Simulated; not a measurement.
SrZrO3: least direct gap and band gap against volume per atom

Band levels at named k points (names of the unstrained cell) at fixed atoms, from the valence top (v1 top filled band, c1 lowest empty), gap the least over mesh, points and any path between them, spin-unpolarised plane waves, DDH-PBE0 mixes 1/eps_inf of exact exchange. The results are calculated, by an electronic-structure code.

Cell of the first row (space group Pm-3m, No. 221):
```
CELL_PARAMETERS angstrom
3.98180 0.00000 0.00000
0.00000 3.98180 0.00000
0.00000 0.00000 3.98180
ATOMIC_POSITIONS crystal
Sr 0.00000 0.00000 0.00000
Zr 0.50000 0.50000 0.50000
O 0.50000 0.50000 0.00000
O 0.50000 0.00000 0.50000
O 0.00000 0.50000 0.50000
```

Settings of every row: periodic directions 3; functional PBE; spin orbit no; potentials PAW; wave cutoff 420 eV; k mesh 6x6x6; smearing width 0.02 eV.

Point:
```
 name  a (fraction of the reciprocal vector)  b (fraction of the reciprocal vector)  c (fraction of the reciprocal vector)
Gamma                                      0                                      0                                      0
    X                                      0                                    0.5                                      0
    M                                    0.5                                    0.5                                      0
    R                                    0.5                                    0.5                                    0.5
```

Limits: semilocal functionals tend to give too small a gap; the cell comes from a prototype or a list of computed structures and needn't be the stable phase; atoms stay on their symmetric sites, though polar or tilted forms of a perovskite may lie lower.

```
row  volume per atom (Å³)  least direct gap (eV)  band gap (eV)
  1                12.626                  3.654          3.612
  2                13.024                  3.675          3.555
  3                13.431                  3.681          3.495
  4                13.847                      ?              ?
  5                14.271                  3.652          3.365
  6                14.703                  3.621          3.296
  7                15.144                  3.581          3.225
  8                15.594                  3.533          3.153
  9                16.052                  3.479          3.078
```

Question: what least direct gap and band gap should row 4 give?

Worked fit of least direct gap. Take t = volume per atom − 14, in Å³. The shown rows have t = -1.374, -0.976, -0.569, 0.271, 0.703, 1.144, 1.594, 2.052. Least squares give least direct gap = 3.6625 − 0.0359 × t − 0.02728 × t² eV; a straight line predicts inner rows, each left out in turn, worse (root mean square 0.027 against 0.0055 eV). The rows lie off it by -0.006, 0.003, 0.007, 0.001, -0.003, -0.005, -0.003, 0.005 (root mean square 0.0045 eV), a smooth pattern that one more power would take up: the form is only approximate. The withheld row has t = -0.153, so the fit gives 3.6625 − 0.0359 × (-0.153) − 0.02728 × (-0.153)² = 3.667 eV.

The calculation gave 3.673 eV. The fit lies 0.006 eV (3 % of the column's range) below it; its largest miss of a shown row is 0.007 eV.

Worked fit of band gap. Take t = volume per atom − 14, in Å³. The shown rows have t = -1.374, -0.976, -0.569, 0.271, 0.703, 1.144, 1.594, 2.052. Least squares give band gap = 3.4067 − 0.15437 × t − 0.00301 × t² eV; a straight line predicts inner rows, each left out in turn, worse (root mean square 0.003 against 0.0011 eV). The rows lie off it by -0.001, 0.001, 0.001, 0.000, -0.001, -0.001, 0.000, 0.001. The withheld row has t = -0.153, so the fit gives 3.4067 − 0.15437 × (-0.153) − 0.00301 × (-0.153)² = 3.430 eV.

The calculation gave 3.431 eV. The fit lies 0.001 eV (0.19 % of the column's range) below it, one unit of the last digit.

Cost: 9 timed runs behind this (PBE single point; inputs of 5 atoms) took 0.98 to 1.3 s of wall time each (median 1.1 s), on 2 threads of AMD EPYC 7R13 (Zen 3). Launch command: `dft run input.yaml --threads 2 --pin off --max-ram 20275MiB --backend cpu --events-out ev --progress --plain --runs-dir out`. The hosts were shared with other jobs. The program was a development build.
